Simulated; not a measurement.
Computed with DFT PBE, scalar-relativistic, plane waves, PAW, and for the lanthanide a 4f-in-core norm-conserving potential. Cutoff 690 eV, Γ-centred meshes of about 0.25 Å⁻¹ or finer for metals and 0.3 Å⁻¹ for insulators (2π included), Gaussian smearing. No spin polarisation.

This relaxed Tm₂SiO cell comes from a structure search over trial cells.

```
Tm Si O
1.0
     1.82061   -8.61594    0.00000
     1.82061    8.61594    0.00000
     0.00000    0.00000    4.65541
Tm Si O
4 2 2
Cartesian
  1.8206 -3.5648 3.4916
  1.8206 3.5648 1.1639
  1.8206 1.2393 3.4916
  1.8206 -1.2393 1.1639
  1.8206 7.3208 3.4916
  1.8206 -7.3208 1.1639
  1.8206 3.7576 3.4916
  1.8206 -3.7576 1.1639
```

Question: Is it a true minimum?

Answer: As far as tested, yes. The phonons on a 2×2×1 q mesh of the computed 8-atom cell show no imaginary mode. (Phonon run: 10×8×4 k mesh, Gaussian smearing of 0.10 eV.) After random moves of the atoms it relaxes back. The optical modes at Γ run from 56 to 392 cm⁻¹, and the highest mode on the mesh lies at 411 cm⁻¹. Around Tm on its first site lie 4 O at 2.23–2.34 Å and 2 Si at 2.91 Å; around Tm on its second site lie 1 O at 2.52 Å and 6 Si at 2.96–3.12 Å; around Si lie 8 Tm at 2.91–3.12 Å; O has 4 Tm at 2.23–2.34 Å and 1 Tm at 2.52 Å. The phonon run warned that its eigensolver hadn't fully converged.

Phonons of metals hang on the k mesh and the smearing.

The lanthanide is trivalent by construction, without f bands, f moments or other valences.

Wall-clock times, where recorded: PBE cell relaxation (8 atoms), 3.7 min on one thread; PBE phonon run, 16 min on 3 threads. They ran on AMD EPYC 9R45 (Zen 5). Launch command of the longer: `dft run input.yaml --threads 3 --pin off --max-ram 8448MiB --backend cpu --events-out ev --progress --plain --runs-dir out`. This isn't a like-for-like benchmark. The hosts were shared, and the program was a development build.
